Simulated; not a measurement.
**O-17 NMR of the central transition in Th2CuP3O12**

Cell: a COD entry, ions relaxed with PBE at fixed cell.

Space group C2/c (No. 15); a = 22.0251, b = 6.7420, c = 7.0190 Å, β = 108.56°.

| site | Wyckoff | site symmetry | x | y | z |
| --- | --- | --- | --- | --- | --- |
| Th | 8f | 1 | 0.3600 | 0.6440 | 0.3746 |
| Cu | 4b | -1 | 0.5000 | 0.0000 | 0.0000 |
| P7 | 8f | 1 | 0.6812 | 0.1794 | 0.1682 |
| P11 | 4e | 2 | 0.5000 | 0.6416 | 0.2500 |
| O13 | 8f | 1 | 0.6443 | 0.9844 | 0.1090 |
| O17 | 8f | 1 | 0.6506 | 0.3134 | 0.2967 |
| O21 | 8f | 1 | 0.7515 | 0.1408 | 0.2871 |
| O25 | 8f | 1 | 0.6735 | 0.3120 | 0.9807 |
| O29 | 8f | 1 | 0.4641 | 0.7784 | 0.3596 |
| O33 | 8f | 1 | 0.9470 | 0.0152 | 0.1096 |

One atom of each set is listed; the run and its k-mesh use a cell of 36 atoms with edges of 11.52, 11.52, 7.02 Å.

Method: Kohn–Sham DFT, r2SCAN, plane waves and PAW, scalar-relativistic, 500 eV cutoff, Γ-centred 3×3×3 k-points, Fermi–Dirac smearing 0.02 eV.

O-17 has I = 5/2 and Q = -25.58 mb (Pyykkö 2018); at 14.1 T its Larmor frequency is ν₀ = 81.4 MHz. Only the quadrupole interaction is simulated: positions count from each site's isotropic chemical shift, and J coupling is left out, as are shift anisotropy and dipolar coupling, which fast spinning averages.

(1) Simulate the second-order pattern (fast magic-angle spinning, Gaussian broadening 0.3 kHz) of site O21 (1 P at 1.53 Å, 1 Th at 2.27 Å, angle 160°).

Results:

(1) The calculation gives C_Q = -5.77 MHz and η = 0.04, so ν_Q = 0.866 MHz and the centre of gravity lies at -30.2 ppm (-2.46 kHz).

(offset (kHz), height): (-6.410, 0), (-6.257, 1), (-6.105, 3), (-5.952, 5), (-5.800, 6), (-5.647, 6), (-5.495, 6), (-5.343, 6), (-5.190, 6), (-5.038, 6), (-4.885, 7), (-4.733, 7), (-4.580, 7), (-4.428, 7), (-4.276, 8), (-4.123, 12), (-3.971, 36), (-3.818, 75), (-3.666, 81), (-3.514, 64), (-3.361, 53), (-3.209, 48), (-3.056, 45), (-2.904, 43), (-2.751, 42), (-2.599, 42), (-2.447, 42), (-2.294, 42), (-2.142, 43), (-1.989, 45), (-1.837, 47), (-1.684, 50), (-1.532, 54), (-1.380, 61), (-1.227, 76), (-1.075, 100), (-0.922, 100), (-0.770, 50), (-0.617, 10), (-0.465, 1)

At O21 V_zz points along the shorter of its two bonds, to P (within 2°).

The largest force is 0.6 eV/Å, so the atoms aren't at the calculated equilibrium and relaxing them would move these values. Without spin–orbit coupling the gradients at and beside Th can be off by some per cent, at some sites by more.

The run took 5 min of wall time (5 min of CPU time) and 2.9 GiB at its peak, on 1 thread of Arm Neoverse V1 (aarch64; 8 cores open to the job, memory cap 3.0 GiB, no GPU), a shared host with a load of 0.3 a core.
